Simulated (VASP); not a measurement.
Crystal: TiI2.

```
CELL_PARAMETERS angstrom
0.00000 3.66704 3.66704
3.66704 0.00000 3.66704
3.66704 3.66704 0.00000
ATOMIC_POSITIONS crystal
Ti 0.00000 0.00000 0.00000
I 0.25000 0.25000 0.25000
I 0.75000 0.75000 0.75000
```

The cell comes from a database or a generator and needn't be the stable form of this composition.

```yaml
Program: VASP 6.6.1
Task: relaxation of cell and atoms
Functional: PBE
Potentials_or_basis: VASP PAW PBE potentials, release 64 (Ti_sv_GW, I_GW)
Cutoff: 600 eV
k_mesh: 6 × 6 × 6
Occupations: fermi-dirac, width 0.05 eV
Spin: no spin polarisation
```

At the start: pressure -3.0 GPa; volume 32.87 Å³/atom.

Question: How do energy, volume and symmetry change on relaxing?

Answer: Over 3 steps the energy falls by 30.7 meV/atom and the volume is 29.94 Å³/atom (-8.9 %); space group Fm-3m (No. 225, to 0.05 Å).

Step by step:
```
step  energy change (eV)  largest force (eV/Å)  pressure (GPa)  volume (Å³)
   1              0.0000                0.0000           -3.05        98.62
   2             -0.0922                0.0000           -0.07        89.97
   3             -0.0922                0.0000           -0.02        89.82
```

Final structure:
```
CELL_PARAMETERS angstrom
0.00000 3.55446 3.55446
3.55446 0.00000 3.55446
3.55446 3.55446 0.00000
ATOMIC_POSITIONS crystal
Ti 0.00000 0.00000 0.00000
I 0.25000 0.25000 0.25000
I 0.75000 0.75000 0.75000
```

The PBE cell relaxation behind this (3 atoms in its input) needed 67 s (wall time) on one MPI rank of Intel Xeon 6975P-C (Granite Rapids). Launch command: `mpirun -np 1 vasp_std > vasp.out`. The host was shared with other jobs.
